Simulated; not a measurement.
In ZnO (zinc blende type) the Zn atom of the primitive cell, with all its periodic images, is moved by 0.06 Å along [111].

```
CELL_PARAMETERS angstrom
0.00000 2.31000 2.31000
2.31000 0.00000 2.31000
2.31000 2.31000 0.00000
ATOMIC_POSITIONS crystal
Zn 0.00750 0.00750 0.00750
O 0.25000 0.25000 0.25000
```

Level of theory: PBE0, plane waves, PAW datasets (generated soft set 1) (development build).

Cutoff 420 eV; exchange singularity: regularized; k-mesh 4×4×4 Γ-centred; Fermi–Dirac smearing of 0.05 eV; no spin polarisation.

**Question.** What force results?

**Answer.** The force on it along the displacement is -0.4519 eV/Å, a force constant of 7.53 eV/Å². The cell stands under a pressure of -4.5 GPa, which shifts the constant from its value at the relaxed volume. A one-sided step along [111] also holds the cubic anharmonicity.

| atom | Fx (eV/Å) | Fy (eV/Å) | Fz (eV/Å) |
| --- | --- | --- | --- |
| Zn1 | -0.2609 | -0.2609 | -0.2609 |
| O2 | 0.2608 | 0.2608 | 0.2608 |

The k-mesh is coarse, so these values belong to this mesh and can lie far from the converged ones. This cubic structure is a model: it isn't the usual form of the substance at ambient conditions, and such phases are metastable or hypothetical.
